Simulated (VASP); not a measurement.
Crystal: InGaAs2.

```
CELL_PARAMETERS angstrom
-5.84485 0.00000 5.84485
-5.84485 -5.84485 0.00000
0.00000 -5.84485 5.84485
ATOMIC_POSITIONS crystal
Ga 0.00000 0.50000 0.00000
Ga 0.00000 0.00000 0.00000
Ga 0.00000 0.50000 0.50000
Ga 0.50000 0.00000 0.00000
In 0.00000 0.00000 0.50000
In 0.50000 0.50000 0.00000
In 0.50000 0.50000 0.50000
In 0.50000 0.00000 0.50000
As 0.12500 0.12500 0.12500
As 0.12500 0.62500 0.12500
As 0.12500 0.12500 0.62500
As 0.12500 0.62500 0.62500
As 0.62500 0.12500 0.12500
As 0.62500 0.62500 0.12500
As 0.62500 0.12500 0.62500
As 0.62500 0.62500 0.62500
```

The cell was built by a generator and needn't be a form met in nature.

| Property | Result |
| --- | --- |
| Program | VASP 6.6.1 |
| Task | relaxation of cell and atoms |
| Functional | PBEsol |
| Potentials or basis | VASP PAW PBE potentials, release 64 (Ga_d, In_d, As) |
| Cutoff | 600 eV |
| k mesh | 6 × 6 × 6 |
| Occupations | gaussian, width 0.03 eV |
| Spin | no spin polarisation |

At the start: pressure 1.9 GPa; volume 24.96 Å³/atom.

**Question.** Where does the relaxation end?

**Answer.** Over 10 steps the energy falls by 37.3 meV/atom and the volume is 25.42 Å³/atom (+1.9 %); space group Ima2 (No. 46, to 0.05 Å).

The path:
| step | energy change (eV) | largest force (eV/Å) | pressure (GPa) | volume (Å³) |
| --- | --- | --- | --- | --- |
| 1 | 0.0000 | 1.3897 | 1.93 | 399.35 |
| 2 | -0.4674 | 0.5111 | -1.23 | 417.00 |
| 3 | -0.4735 | 0.4291 | -1.55 | 419.24 |
| 4 | -0.5918 | 0.1116 | -0.13 | 407.87 |
| 5 | -0.5928 | 0.1115 | 0.09 | 406.62 |
| 6 | -0.5928 | 0.1141 | 0.03 | 406.87 |
| 7 | -0.5955 | 0.0460 | -0.02 | 407.03 |
| 8 | -0.5959 | 0.0334 | -0.03 | 407.11 |
| 9 | -0.5959 | 0.0342 | -0.03 | 407.12 |
| 10 | -0.5962 | 0.0091 | 0.01 | 406.78 |

Final structure:
```yaml
crystal:
  lattice:
    - [-5.88455, 0.00251, 5.87366]
    - [-5.88204, -5.88204, 0.00000]
    - [0.00251, -5.88455, 5.87366]
  atoms:
    - { symbol: Ga, position: [0.99987, 0.50013, 0.99987] }
    - { symbol: Ga, position: [0.99987, 0.00013, 0.99987] }
    - { symbol: Ga, position: [0.00030, 0.49983, 0.50003] }
    - { symbol: Ga, position: [0.50003, 0.99983, 0.00030] }
    - { symbol: In, position: [0.00111, 0.99995, 0.49900] }
    - { symbol: In, position: [0.49900, 0.49995, 0.00111] }
    - { symbol: In, position: [0.49926, 0.50074, 0.49926] }
    - { symbol: In, position: [0.49926, 0.00074, 0.49926] }
    - { symbol: As, position: [0.12974, 0.12954, 0.11118] }
    - { symbol: As, position: [0.11118, 0.62954, 0.12974] }
    - { symbol: As, position: [0.11512, 0.13494, 0.63476] }
    - { symbol: As, position: [0.11512, 0.61518, 0.63476] }
    - { symbol: As, position: [0.63476, 0.11518, 0.11512] }
    - { symbol: As, position: [0.63476, 0.63494, 0.11512] }
    - { symbol: As, position: [0.61987, 0.11969, 0.64075] }
    - { symbol: As, position: [0.64075, 0.61969, 0.61987] }
```

Caveat: the PAW data sets were made with another functional, which shifts forces and pressure a little.

Run time: the PBEsol cell relaxation behind this (16 atoms in its input) took 89 min of wall time on one NVIDIA H100 GPU, with one MPI rank of AMD EPYC 7R13 (Zen 3). The command was `mpirun -np 1 vasp_std > vasp.out`. The host and GPU were shared with other jobs, which can slow a run.
